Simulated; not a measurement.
## HfTe$_{2}$: frozen-core PAW against all-electron methods

```
CELL_PARAMETERS angstrom
0.00000 3.54693 3.54693
3.54693 0.00000 3.54693
3.54693 3.54693 0.00000
ATOMIC_POSITIONS crystal
Hf 0.00000 0.00000 0.00000
Te 0.25000 0.25000 0.25000
Te 0.75000 0.75000 0.75000
```

Atoms are numbered in the order listed.

The cell was built from the fluorite type and relaxed in the same program, and has space group Fm-3m; it needn't be a known or the stable phase.

Spin–orbit coupling is left out, though it moves levels of the heavy atoms by tenths of an eV or more.

Methods: DFT, PBE, PAW with the program's default frozen-core files, scalar-relativistic; DFT, PBE, all-electron PAW with datasets made for the crystal, scalar-relativistic; DFT, PBE, all-electron LAPW, scalar-relativistic.

For PAW: a Γ-centred 9×9×9 k mesh, Fermi–Dirac smearing of 0.08 eV, cutoff 420 eV, no spin polarisation. The crystal-made all-electron datasets (AE datasets) take a cutoff of 380 eV at this cell. LAPW targets a basis error of 0.5 meV/atom. The runs share mesh, smearing and spin set-up. Plane-wave (PAW) pressures include the program's estimate of the Pulay term.

Stress and pressure are positive in compression.

Levels count from the Fermi level.

```json
{"quantity": "pressure (GPa)", "PAW": "0.01", "AE datasets": "0.02", "LAPW": "0.02"}
{"quantity": "highest filled level at U (eV)", "PAW": "-1.544", "AE datasets": "-1.544", "LAPW": "-1.544"}
{"quantity": "lowest empty level at U (eV)", "PAW": "0.095", "AE datasets": "0.095", "LAPW": "0.095"}
{"quantity": "highest filled level at K (eV)", "PAW": "-1.544", "AE datasets": "-1.544", "LAPW": "-1.544"}
{"quantity": "lowest empty level at K (eV)", "PAW": "0.095", "AE datasets": "0.095", "LAPW": "0.095"}
{"quantity": "highest filled level at W (eV)", "PAW": "-1.382", "AE datasets": "-1.381", "LAPW": "-1.381"}
{"quantity": "lowest empty level at W (eV)", "PAW": "0.299", "AE datasets": "0.299", "LAPW": "0.299"}
```

PAW's pressure differs from the LAPW value by about 0.01 GPa or less. Datasets made for the crystal and LAPW share parts of one code, so their agreement isn't an independent check.

Timing: 3 timed runs behind this (inputs of 3 atoms) needed 44 s to 2.1 min of wall time each, on one thread of AMD EPYC 7R43 (Zen 3). Launch command: `dft run input.yaml --threads 1 --pin off --max-ram 3072MiB --backend cpu --events-out ev --progress --plain --runs-dir out`. The hosts were shared, so the times are rough. The program was a development build.
